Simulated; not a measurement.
# CuSe (NiAs-type structure)

Method: PBE, scalar-relativistic; collinear spin; PAW, 420 eV, Γ-centred 10×10×6 mesh, 0.05 eV Gaussian smearing. The datasets are the program's generated set soft_2.

```xyz
4
Lattice="3.8695 0.0000 0.0000 -1.9348 3.3511 0.0000 0.0000 0.0000 5.3013" Properties=species:S:1:pos:R:3 pbc="T T T"
Cu    0.0000    0.0000    0.0000
Cu    0.0000    0.0000    2.6506
Se    0.0000    2.2341    1.3253
Se    1.9348    1.1170    3.9760
```

This is a trial structure made by placing the elements on a prototype's sites, so it needn't be the stable form.

Magnetic state: non-magnetic, site spin moments none.

The cell is relaxed to zero pressure at this level.

The cell has space group P6_3/mmc (read at 0.01 Å). In it the stress is 0.03, 0.03, 0.02, 0.00, 0.00, 0.00 GPa and the largest force component 0.000 eV/Å. Each change below starts from this cell, without further relaxation. Stress is in GPa, positive in compression, in the order xx, yy, zz, yz, xz, xy; energies are counted from the cell above and are free energies with the smearing's entropy, which match forces and stress in a metal.

Q: What happens when atom 2 (Cu) is moved by 0.05 Å along y?

A: The energy changes by 2.8 meV per cell, and the force on it along the shift is -0.112 eV/Å (−F/u = 2.24 eV/Å²). Stress: 0.06, 0.09, 0.04, -0.04, 0.00, 0.00.
```tsv
atom	Fx (eV/Å)	Fy	Fz
Cu1	0.000	-0.037	0.000
Cu2	0.000	-0.112	0.001
Se3	0.000	0.080	-0.007
Se4	0.000	0.069	0.006
```
In a harmonic crystal the energy would rise by −½F·u = ½ × 2.24 × 0.05² eV = 2.8 meV, which matches.

Q: One atom was moved along a Cartesian axis, and these forces appeared. Which atom, and about how far?
```
atom  Fx (eV/Å)     Fy      Fz
 Cu1      0.000  0.000   0.063
 Cu2      0.000  0.000   0.070
 Se3      0.000  0.000  -0.372
 Se4      0.000  0.000   0.239
```

A: Atom 3 (Se) is moved by 0.08 Å along z; the energy changes by 14.9 meV per cell.

Q: What stress follows from an engineering strain of 3 % in xz, atoms carried along?

A: 0.10, 0.04, 0.15, 0.00, -0.26, 0.00 GPa; the energy changes by 1.8 meV per cell.
The change of the stress over the strain gives a clamped-atom stiffness of about 8.8 GPa for this component.
In a harmonic crystal the energy would rise by V(½Cε² − σ₀ε), with σ₀ the stress of the unstrained cell, = 1.7 meV, close to the run's value; the rest is anharmonic or numerical.

Q: What stress follows from an engineering strain of -2 % in yy, atoms carried along?

A: 1.77, 2.73, 1.50, 0.00, 0.00, 0.00 GPa; the energy changes by 11.6 meV per cell.
The change of the stress over the strain gives a clamped-atom stiffness of about 135 GPa for this component, a secant value that lies under the elastic constant in tension and over it in compression, by several per cent for each per cent of strain.
In a harmonic crystal the energy would rise by V(½Cε² − σ₀ε), with σ₀ the stress of the unstrained cell, = 11.9 meV, which matches.

Time and hardware: 5 timed runs behind this (inputs of 4 atoms) took 27 to 90 s of wall time each (median 51 s), on 2 threads of Arm Neoverse V1. Launch command: `dft run input.yaml --threads 2 --pin off --max-ram 2662MiB --backend cpu --events-out ev --progress --plain --runs-dir out`. The hosts were shared, so the times are rough. The program was a development build.
